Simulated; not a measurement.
Level: a composed functional ({exchange: slater, correlation: pbe}), no spin polarisation; 420 eV; 3×3×3 (shifted by 0.5, 0, 0 steps) mesh; fermi-dirac occupations (width 0.1 eV); the program, fixed geometry.

Computed maps in the lattice plane spanned by b (left to right, 7.55 Å, 23 points from zero) and c (bottom to top, 7.69 Å, 23 points from zero), 61° apart, at height 0.396 along a. The fields are smooth PAW ones with compensation charges, not the true ones near nuclei.

Valence density. Digits on a logarithmic scale: 0 up to 0.03 e/Å³, each further digit a factor of 1.6, 9 from 1.3 e/Å³ up:
```
42234566654322346788875
53234578876532246887887
64224678888643235787688
64223578758864223578888
64312468847875312467888
64211257888875311235677
53210135788876421123455
33210113567776431112234
32221122356776543222222
22223333345787654444332
32334555545688766666543
33345677765578777788764
43345788876556667888886
54345788788654556886787
64334688078754345787588
75334578878753224578888
65433467888764212357887
54433445677653210134666
44333344556543210112344
33333333344433211112233
22223333333332223333222
22223333332222334555432
32223445443222345777654
```

ELF. Ten even steps from '0' (0.00) to '9' (0.89):
```
31114678875210269998997
72015899999730158972499
84114898579972027982069
86103898106995104897469
96201699501898201589999
86200379965898400158999
75200037899997410003678
32100002577765310000134
11000000233332211111011
11113432112212223555311
11136887521211226888752
21147999973111237999985
41137998998311237975898
72126983289831137960189
84114883019972126982059
85212687228984114798679
86211368889985101489999
85211236899985100037899
64211123567763000001466
22111111234421000000012
11111111111110013442101
00011222111000146887521
11112455431101268999974
```

Q: The cell is ZnIn₂S₄. Which atoms lie within 0.2 Å of this plane, and where (fractions of b and c)?

A: S at (0.35, 0.35), S at (0.87, 0.88), S at (0.39, 0.80), S at (0.86, 0.38). The whole cell:
```yaml
crystal:
  lattice:
    - [-0.07836, 5.40208, 5.41670]
    - [5.30984, -0.03510, 5.37344]
    - [5.41386, 5.46284, -0.13912]
  atoms:
    - { symbol: S, position: [0.39865, 0.35251, 0.34815] }
    - { symbol: S, position: [0.36687, 0.86551, 0.88342] }
    - { symbol: S, position: [0.39621, 0.39077, 0.80052] }
    - { symbol: S, position: [0.83593, 0.43340, 0.87763] }
    - { symbol: S, position: [0.84453, 0.35858, 0.41905] }
    - { symbol: S, position: [0.86530, 0.84707, 0.88189] }
    - { symbol: S, position: [0.38177, 0.85663, 0.37507] }
    - { symbol: S, position: [0.86662, 0.82352, 0.41852] }
    - { symbol: Zn, position: [0.50575, 0.51203, 0.48702] }
    - { symbol: Zn, position: [0.76042, 0.74726, 0.75542] }
    - { symbol: In, position: [0.12761, 0.13298, 0.09656] }
    - { symbol: In, position: [0.62088, 0.14153, 0.09416] }
    - { symbol: In, position: [0.14749, 0.11541, 0.59642] }
    - { symbol: In, position: [0.12846, 0.59262, 0.14095] }
```

Origin: a strained cell with displaced atoms, so it need not be a known compound. Caveats: the k mesh is coarse if the cell is a metal; atoms or cell far from equilibrium.

Timing: the run behind this (14 atoms in its input) needed 3.6 min (wall time) on one thread (processor not recorded). The program was a development build.
